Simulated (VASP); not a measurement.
# Zr (Fd-3m) in VASP: notebook

One crystal, Zr, is run at these levels: PBE; tasks: density of states, electric field gradients.

Program: VASP 6.6.1. These are calculated values, not measurements. Logs are shortened: lines on timing, memory, paths and dates and some standing lists are left out, and cuts for length are marked.

**1. The crystal as given**

The structure is cubic, space group Fd-3m (No. 227). Conventional cell: a = 6.277 Å, b = 6.277 Å, c = 6.277 Å, α = 90.00°, β = 90.00°, γ = 90.00°. Around Zr (site symmetry -43m) lie 4 Zr at 2.72 Å.

This isn't the form of Zr at room conditions, which is hcp.

**2. Density of states, PBE**

File POSCAR:

```
Zr
1.0
    0.0000000000      3.1386495364      3.1386495364
    3.1386495364      0.0000000000      3.1386495364
    3.1386495364      3.1386495364      0.0000000000
Zr
2
Direct
    0.0000000000      0.0000000000      0.0000000000
    0.2500000000      0.2500000000      0.2500000000
```

File INCAR.step1:

```
ALGO = Normal ; EDIFF = 1E-7
ENCUT = 520 ; GGA = PE
ISIF = 2 ; ISMEAR = -1
LASPH = T ; LCHARG = T
LMAXMIX = 4 ; LREAL = F
LWAVE = F ; NBANDS = 19
NELM = 100 ; PREC = Accurate
SIGMA = 0.05
```

File KPOINTS.step1:

```
k-points
0
Gamma
  10 10 10
```

File INCAR.step2:

```
ALGO = Normal ; EDIFF = 1E-7
ENCUT = 520 ; GGA = PE
ICHARG = 11 ; ISIF = 2
ISMEAR = -5 ; LASPH = T
LCHARG = F ; LMAXMIX = 4
LORBIT = 11 ; LREAL = F
LWAVE = F ; NEDOS = 1001
NELM = 100 ; PREC = Accurate
SIGMA = 0.05
```

File KPOINTS.step2:

```
k-points
0
Gamma
  15 15 15
```

Potentials or basis: VASP PAW PBE potentials, release 64 (Zr_sv).

Launch:

```bash
> cat potpaw_PBE.64/Zr_sv/POTCAR > POTCAR
> cp INCAR.step1 INCAR
> cp KPOINTS.step1 KPOINTS
> mpirun -np 1 vasp_std > vasp.out
> cp INCAR.step2 INCAR
> cp KPOINTS.step2 KPOINTS
> mpirun -np 1 vasp_std > vasp.out
```

OUTCAR:

```text
EDIFF = 1E-7
   ENCUT = 520
   GGA = PE
   ICHARG = 11
   ISIF = 2
   ISMEAR = -5
   LASPH = T
   LORBIT = 11
   LREAL = F
   NELM = 100
   PREC = Accurate

 ion  position               nearest neighbor table
   1  0.000  0.000  0.000-   2 2.72   2 2.72   2 2.72   2 2.72
   2  0.250  0.250  0.250-   1 2.72   1 2.72   1 2.72   1 2.72

  LATTYP: Found a face centered cubic cell.
 ALAT       =     6.2772990728

  Lattice vectors:

 A1 = (   0.0000000000,   3.1386495364,   3.1386495364)
 A2 = (   3.1386495364,   0.0000000000,   3.1386495364)
 A3 = (   3.1386495364,   3.1386495364,   0.0000000000)

Analysis of symmetry for initial positions (statically):
=====================================================================
 Subroutine PRICEL returns:
 Original cell was already a primitive cell.

 Routine SETGRP: Setting up the symmetry group for a
 face centered cubic supercell.

 Subroutine GETGRP returns: Found 48 space group operations
 (whereof 24 operations were pure point group operations)
 out of a pool of 48 trial point group operations.

The static configuration has the point symmetry T_d .
 The point group associated with its full space group is O_h .

Analysis of symmetry for dynamics (positions and initial velocities):
=====================================================================
 Subroutine PRICEL returns:
 Original cell was already a primitive cell.

 Routine SETGRP: Setting up the symmetry group for a
 face centered cubic supercell.

 Subroutine GETGRP returns: Found 48 space group operations
 (whereof 24 operations were pure point group operations)
 out of a pool of 48 trial point group operations.

The dynamic configuration has the point symmetry T_d .
 The point group associated with its full space group is O_h .

 Subroutine INISYM returns: Found 48 space group operations
 (whereof 24 operations are pure point group operations),
 and found     1 'primitive' translations

----------------------------------------------------------------------------------------

                                     Primitive cell

  volume of cell :      61.8384

  direct lattice vectors                    reciprocal lattice vectors
     0.000000000  3.138649536  3.138649536    -0.159304183  0.159304183  0.159304183
     3.138649536  0.000000000  3.138649536     0.159304183 -0.159304183  0.159304183
     3.138649536  3.138649536  0.000000000     0.159304183  0.159304183 -0.159304183

  length of vectors
     4.438720742  4.438720742  4.438720742     0.275922939  0.275922939  0.275922939

  position of ions in fractional coordinates (direct lattice)
     0.000000000  0.000000000  0.000000000
     0.250000000  0.250000000  0.250000000

  ion indices of the primitive-cell ions
   primitive index   ion index
                 1           1
                 2           2

----------------------------------------------------------------------------------------

 KPOINTS: k-points

Automatic generation of k-mesh.
 Grid dimensions read from file:
 generate k-points for:   15   15   15

 Generating k-lattice:

  Cartesian coordinates                     Fractional coordinates (reciprocal lattice)
    -0.010620279  0.010620279  0.010620279     0.066666667  0.000000000  0.000000000
     0.010620279 -0.010620279  0.010620279     0.000000000  0.066666667  0.000000000
     0.010620279  0.010620279 -0.010620279     0.000000000  0.000000000  0.066666667

  Length of vectors
     0.018394863  0.018394863  0.018394863

  Shift w.r.t. Gamma in fractional coordinates (k-lattice)
     0.000000000  0.000000000  0.000000000

 TETIRR: Found    484 inequivalent tetrahedra from    20250

 Subroutine IBZKPT returns following result:
 ===========================================

 Found    120 irreducible k-points:

 Following reciprocal coordinates:
            Coordinates               Weight
  0.000000  0.000000  0.000000      1.000000
  0.066667  0.000000  0.000000      8.000000
  0.133333  0.000000  0.000000      8.000000
  0.200000  0.000000  0.000000      8.000000
  0.266667  0.000000  0.000000      8.000000
  0.333333  0.000000  0.000000      8.000000
[... 16 lines left out ...]
  0.133333  0.133333  0.000000      6.000000
  0.200000  0.133333  0.000000     24.000000
 [... further k-points ...]
   k-points           NKPTS =    120   k-points in BZ     NKDIM =    120   number of bands    NBANDS=     16
   number of dos      NEDOS =   1001   number of ions     NIONS =      2
   total plane-waves  NPLWV =  46656
   dimension x,y,z NGX =    36 NGY =   36 NGZ =   36
   dimension x,y,z NGXF=    72 NGYF=   72 NGZF=   72
   ions per type =               2
   NGX,Y,Z   is equivalent  to a cutoff of  13.48, 13.48, 13.48 a.u.
   NGXF,Y,Z  is equivalent  to a cutoff of  26.97, 26.97, 26.97 a.u.
 SYSTEM =  unknown system
   PREC   = accura    normal or accurate (medium, high low for compatibility)
   ISTART =      0    job   : 0-new  1-cont  2-samecut
   ICHARG =     11    charge: 1-file 2-atom 10-const
   ISPIN  =      1    spin polarized calculation?
   LNONCOLLINEAR =      F non collinear calculations
   LSORBIT =      F    spin-orbit coupling
   LASPH  =      T    aspherical Exc in radial PAW
   ENCUT  =  520.0 eV  38.22 Ry    6.18 a.u.   8.25  8.25  8.25*2*pi/ulx,y,z
   NELM   =    100;   NELMIN=  2; NELMDL=  0     # of ELM steps
   EDIFF  = 0.1E-06   stopping-criterion for ELM
   LREAL  =      F    real-space projection
   EDIFFG = 0.1E-05   stopping-criterion for IOM
   NSW    =      0    number of steps for IOM
   IBRION =     -1    ionic relax: 0-MD 1-quasi-New 2-CG
   NFREE  =      0    steps in history (QN), initial steepest desc. (CG)
   ISIF   =      2    stress and relaxation
   ISYM   =      2    0-nonsym 1-usesym 2-fastsym
   POTIM  = 0.5000    time-step for ionic-motion
   TEBEG  =    0.0;   TEEND  =   0.0 temperature during run
   PSTRESS=    0.0 pullay stress
   NELECT =      24.0000    total number of electrons
   NUPDOWN=      -1.0000    fix difference up-down
   EMIN   =  10.00;   EMAX   =-10.00  energy-range for DOS
   EFERMI =   0.00;   METHOD = LEGACY
   ISMEAR =    -5;   SIGMA  =   0.05  broadening in eV -4-tet -1-fermi 0-gaus
   EFERMI_NEDOS =   21; number of points for ismear=-14 and -15
   IALGO  =     38    algorithm
   IMIX   =      4    mixing-type and parameters
     AMIX     =   0.40;   BMIX     =  1.00
     AMIX_MAG =   1.60;   BMIX_MAG =  1.00
  volume/ion in A,a.u.               =      30.92       208.65
  Fermi-wavevector in a.u.,A,eV,Ry     =   1.194151  2.256617 19.401848  1.425996
  Thomas-Fermi vector in A             =   2.330148
   LORBIT       =     11    0 simple, 1 ext, 2 COOP (PROOUT), +10 PAW based schemes
   GGA     = PE    functional components
   LHFCALC =     F    Hartree Fock is set to
   AEXX    =    0.0000 exact exchange contribution
   IVDW    =     0    specifies the selected vdW correction
   LEPSILON=     F    determine dielectric tensor
   LRPA    =     F    only Hartree local field effects (RPA)
 non-spin polarized calculation
 Fermi weights with tetrahedron method with Bloechl corrections
  energy-cutoff  :      520.00
  volume of cell :       61.84
 maximum number of plane-waves:      1687
 NGX is ok and might be reduce to    36

 number of electron      24.0000000 magnetization

 Free energy of the ion-electron system (eV)
  ---------------------------------------------------
  ext. energy  EPLUGINS =         0.00000000
  ---------------------------------------------------
  free energy    TOTEN  =       -12.22962109 eV

  energy without entropy =      -12.22962109  energy(sigma->0) =      -12.22962109

 E-fermi :   5.5885     XC(G=0):  -9.5327

 val. band max:        5.6147178525   @ k =   0.4000   0.3333   0.0667
 cond. band min:       5.5556708798   @ k =   0.4000   0.4000   0.0000
 fundamental gap:     -0.0590469726
 Fermi energy:         5.5884767969

 k-point     1 :       0.0000    0.0000    0.0000
  band No.  band energies     occupation
      1     -43.3193      2.00000
      2     -42.7535      2.00000
      3     -21.6586      2.00000
      4     -21.6586      2.00000
      5     -21.6586      2.00000
      6     -20.6767      2.00000
[... 8 lines left out ...]
     15       7.6922      0.00000
     16       7.6922      0.00000

 k-point     2 :       0.0667    0.0000    0.0000
  band No.  band energies     occupation
      1     -43.3148      2.00000
      2     -42.7583      2.00000
      3     -21.6643      2.00000
      4     -21.6643      2.00000
      5     -21.6585      2.00000
      6     -20.6770      2.00000
[... 8 lines left out ...]
     15       7.5657      0.00000
     16       7.6775      0.00000

 k-point     3 :       0.1333    0.0000    0.0000
  band No.  band energies     occupation
      1     -43.3018      2.00000
      2     -42.7722      2.00000
      3     -21.6799      2.00000
      4     -21.6799      2.00000
      5     -21.6583      2.00000
      6     -20.6777      2.00000
[... 8 lines left out ...]
     15       7.2246      0.00000
     16       7.6549      0.00000

 k-point     4 :       0.2000    0.0000    0.0000
  band No.  band energies     occupation
      1     -43.2811      2.00000
      2     -42.7942      2.00000
      3     -21.7020      2.00000
      4     -21.7020      2.00000
      5     -21.6583      2.00000
      6     -20.6783      2.00000
[... 8 lines left out ...]
     15       6.7604      0.00000
     16       7.6880      0.00000
[... 324 lines left out ...]
 k-point    22 :      -0.0667    0.0667    0.0000
  band No.  band energies     occupation
      1     -43.3075      2.00000
      2     -42.7661      2.00000
      3     -21.6834      2.00000
      4     -21.6687      2.00000
      5     -21.6523      2.00000
      6     -20.6837      2.00000
[... 8 lines left out ...]
     15       7.3638      0.00000
     16       7.6272      0.00000

 k-point    23 :       0.1333    0.1333    0.0000
  band No.  band energies     occupation
      1     -43.2956      2.00000
      2     -42.7788      2.00000
      3     -21.7049      2.00000
      4     -21.7049      2.00000
      5     -21.6168      2.00000
      6     -20.7221      2.00000
[... 8 lines left out ...]
     15       6.9545      0.00000
     16       7.7360      0.00000

 k-point    24 :       0.2000    0.1333    0.0000
  band No.  band energies     occupation
      1     -43.2800      2.00000
      2     -42.7954      2.00000
      3     -21.7280      2.00000
      4     -21.7278      2.00000
      5     -21.5982      2.00000
      6     -20.7419      2.00000
[... 8 lines left out ...]
     15       6.6418      0.00000
     16       7.7203      0.00000

 [... further k-points ...]
[... 5 lines left out ...]
  --------------------------------------------------------------------------------------
  -------------------------------------------------------------------------------------
  Total       -0.1076480     -0.1076480     -0.1076480     -0.0000000      0.0000000     -0.0000000
  in kB       -2.7890602     -2.7890602     -2.7890602     -0.0000000      0.0000000     -0.0000000
  external PRESSURE =      -2.7890602 kB  Pullay stress =       0.0000000 kB

 VOLUME and BASIS-vectors are now :
 -----------------------------------------------------------------------------
  energy-cutoff  :      520.00
  volume of cell :       61.84
      direct lattice vectors                 reciprocal lattice vectors
     0.000000000  3.138649536  3.138649536    -0.159304183  0.159304183  0.159304183
     3.138649536  0.000000000  3.138649536     0.159304183 -0.159304183  0.159304183
     3.138649536  3.138649536  0.000000000     0.159304183  0.159304183 -0.159304183

 POSITION                                       TOTAL-FORCE (eV/Angst)
 -----------------------------------------------------------------------------------
      0.00000      0.00000      0.00000         0.000000      0.000000      0.000000
      1.56932      1.56932      1.56932        -0.000000     -0.000000     -0.000000
 -----------------------------------------------------------------------------------
    total drift:                                0.000000      0.000000      0.000000

  FREE ENERGIE OF THE ION-ELECTRON SYSTEM (eV)
  ---------------------------------------------------
  free  energy   TOTEN  =       -12.2296210938 eV

  energy  without entropy=      -12.2296210938  energy(sigma->0) =      -12.22962109

 total charge

# of ion       s       p       d       tot
------------------------------------------
    1        2.261   5.877   1.949  10.087
    2        2.261   5.877   1.949  10.087
--------------------------------------------------
tot          4.522  11.754   3.898  20.174
```

Wall time 2 min (1 thread of Intel Xeon Platinum 8488C (Sapphire Rapids), shared host); peak memory 0.26 GiB.

Results:

```yaml
Valence_electrons_inside_the_program's_atomic_spheres: Zr 10.09
```

Levels at points of the mesh, in eV from the Fermi level:
```csv
k point,band 10,band 11,band 12,band 13,band 14,band 15
"(0.00, 0.00, 0.00)",-0.82,-0.82,0.00,0.00,0.00,2.10
```

States per cell in windows of 0.5 eV (zero at the Fermi level; states under -8 eV left out):
```tsv
from (eV)	total	Zr1_d	Zr2_d	Zr1_s	Zr2_s	Zr1_p	Zr2_p
-8.0	0.00	0.00	0.00	0.00	0.00	0.00	0.00
-7.5	0.00	0.00	0.00	0.00	0.00	0.00	0.00
-7.0	0.00	0.00	0.00	0.00	0.00	0.00	0.00
-6.5	0.00	0.00	0.00	0.00	0.00	0.00	0.00
-6.0	0.00	0.00	0.00	0.00	0.00	0.00	0.00
-5.5	0.00	0.00	0.00	0.00	0.00	0.00	0.00
-5.0	0.00	0.00	0.00	0.00	0.00	0.00	0.00
-4.5	0.00	0.00	0.00	0.00	0.00	0.00	0.00
-4.0	0.07	0.00	0.00	0.01	0.01	0.00	0.00
-3.5	0.15	0.00	0.00	0.02	0.02	0.00	0.00
-3.0	0.23	0.00	0.00	0.03	0.03	0.00	0.00
-2.5	0.32	0.02	0.02	0.03	0.03	0.00	0.00
-2.0	2.32	0.51	0.51	0.04	0.04	0.02	0.02
-1.5	1.04	0.29	0.29	0.01	0.01	0.00	0.00
-1.0	2.11	0.56	0.56	0.08	0.08	0.01	0.01
-0.5	1.87	0.57	0.57	0.06	0.06	0.01	0.01
0.0	2.63	0.89	0.89	0.05	0.05	0.03	0.03
0.5	1.85	0.53	0.53	0.03	0.03	0.04	0.04
1.0	1.64	0.47	0.47	0.02	0.02	0.04	0.04
1.5	0.58	0.18	0.18	0.00	0.00	0.01	0.01
2.0	1.21	0.34	0.34	0.00	0.00	0.03	0.03
2.5	0.27	0.08	0.08	0.00	0.00	0.01	0.01
3.0	0.01	0.00	0.00	0.00	0.00	0.00	0.00
3.5	0.00	0.00	0.00	0.00	0.00	0.00	0.00
4.0	0.00	0.00	0.00	0.00	0.00	0.00	0.00
4.5	0.00	0.00	0.00	0.00	0.00	0.00	0.00
```

Caveat: tetrahedron occupations give inexact forces and stress in metals.

**3. Electric field gradients, PBE**

File INCAR:

```
ALGO = Fast
EDIFF = 1E-8
ENCUT = 520
GGA = PE
ISIF = 2
ISMEAR = -1
LASPH = T
LCHARG = F
LEFG = T
LREAL = F
LWAVE = F
NBANDS = 19
NELM = 100
PREC = Accurate
SIGMA = 0.05
```

File KPOINTS:

```
k-points
0
Gamma
  10 10 10
```

POSCAR is that of step 2.

Potentials or basis: VASP PAW PBE potentials, release 64 (Zr_sv).

Launch:

```bash
> cat potpaw_PBE.64/Zr_sv/POTCAR > POTCAR
> mpirun -np 1 vasp_std > vasp.out
```

OUTCAR:

```text
EDIFF = 1E-8
   ENCUT = 520
   GGA = PE
   ISIF = 2
   ISMEAR = -1
   LASPH = T
   LREAL = F
   NELM = 100
   PREC = Accurate

 ion  position               nearest neighbor table
   1  0.000  0.000  0.000-   2 2.72   2 2.72   2 2.72   2 2.72
   2  0.250  0.250  0.250-   1 2.72   1 2.72   1 2.72   1 2.72

  LATTYP: Found a face centered cubic cell.
 ALAT       =     6.2772990728

  Lattice vectors:

 A1 = (   0.0000000000,   3.1386495364,   3.1386495364)
 A2 = (   3.1386495364,   0.0000000000,   3.1386495364)
 A3 = (   3.1386495364,   3.1386495364,   0.0000000000)

Analysis of symmetry for initial positions (statically):
=====================================================================
 Subroutine PRICEL returns:
 Original cell was already a primitive cell.

 Routine SETGRP: Setting up the symmetry group for a
 face centered cubic supercell.

 Subroutine GETGRP returns: Found 48 space group operations
[... 719 lines left out ...]
  volume of cell :       61.84
      direct lattice vectors                 reciprocal lattice vectors
     0.000000000  3.138649536  3.138649536    -0.159304183  0.159304183  0.159304183
     3.138649536  0.000000000  3.138649536     0.159304183 -0.159304183  0.159304183
     3.138649536  3.138649536  0.000000000     0.159304183  0.159304183 -0.159304183

 POSITION                                       TOTAL-FORCE (eV/Angst)
 -----------------------------------------------------------------------------------
      0.00000      0.00000      0.00000        -0.000000      0.000000     -0.000000
      1.56932      1.56932      1.56932         0.000000     -0.000000      0.000000
 -----------------------------------------------------------------------------------
    total drift:                                0.000000      0.000000      0.000000

  FREE ENERGIE OF THE ION-ELECTRON SYSTEM (eV)
  ---------------------------------------------------
  free  energy   TOTEN  =       -12.2513233862 eV

  energy  without entropy=      -12.2100972472  energy(sigma->0) =      -12.23071032

 Electric field gradients (V/A^2)
---------------------------------------------------------------------
 ion       V_xx      V_yy      V_zz      V_xy      V_xz      V_yz
---------------------------------------------------------------------
   1       0.000     0.000    -0.000    -0.000    -0.000    -0.000
   2       0.000     0.000    -0.000    -0.000    -0.000    -0.000
---------------------------------------------------------------------

 Electric field gradients after diagonalization (V/A^2)
 (convention: |V_zz| > |V_xx| > |V_yy|)
----------------------------------------------------------------------
 ion       V_xx      V_yy      V_zz     asymmetry (V_yy - V_xx)/ V_zz
----------------------------------------------------------------------
   1       0.000     0.000    -0.000       0.000
   2       0.000     0.000    -0.000       0.000
----------------------------------------------------------------------

           NMR quadrupolar parameters

 Cq : quadrupolar parameter    Cq=e*Q*V_zz/h
 eta: asymmetry parameters     (V_yy - V_xx)/ V_zz
 Q  : nuclear electric quadrupole moment in mb (millibarn)
----------------------------------------------------------------------
 ion       Cq(MHz)       eta       Q (mb)
----------------------------------------------------------------------
   1      -0.000       0.000       1.000
   2      -0.000       0.000       1.000
----------------------------------------------------------------------
```

OSZICAR:

```text
N       E                     dE             d eps       ncg     rms          rms(c)
DAV:   1     0.227926578495E+03    0.22793E+03   -0.12968E+04  1786   0.122E+03
DAV:   2     0.132277670873E+01   -0.22660E+03   -0.22253E+03  2159   0.351E+02
DAV:   3    -0.121116268873E+02   -0.13434E+02   -0.12904E+02  3300   0.645E+01
DAV:   4    -0.124645240842E+02   -0.35290E+00   -0.35211E+00  2170   0.106E+01
[... 20 lines left out ...]
RMM:  25    -0.122513233755E+02   -0.78221E-08   -0.15247E-07  1630   0.155E-03    0.118E-04
RMM:  26    -0.122513233821E+02   -0.65434E-08   -0.12066E-07  1436   0.132E-03    0.841E-05
RMM:  27    -0.122513233709E+02    0.11141E-07   -0.95236E-08  1616   0.123E-03    0.227E-04
RMM:  28    -0.122513233839E+02   -0.12981E-07   -0.26632E-08  1171   0.927E-04    0.155E-04
RMM:  29    -0.122513233862E+02   -0.22942E-08   -0.43887E-08  1184   0.918E-04
   1 F= -.12251323E+02 E0= -.12230710E+02  d E =-.412261E-01
```

Run time: 2.1 min. Hardware: 1 thread of Intel Xeon Platinum 8488C (Sapphire Rapids), shared host; peak memory 0.22 GiB.

What came out:

```yaml
Free_energy: -12.2513 eV
Pressure: 0.1 GPa
Band_gap_on_the_k_mesh: none (metal or under the smearing width)
```

Electric field gradients, principal values (V/Å²):
| atom | Vxx | Vyy | Vzz |
| --- | --- | --- | --- |
| 1 Zr | 0.000 | 0.000 | 0.000 |
| 2 Zr | 0.000 | 0.000 | 0.000 |
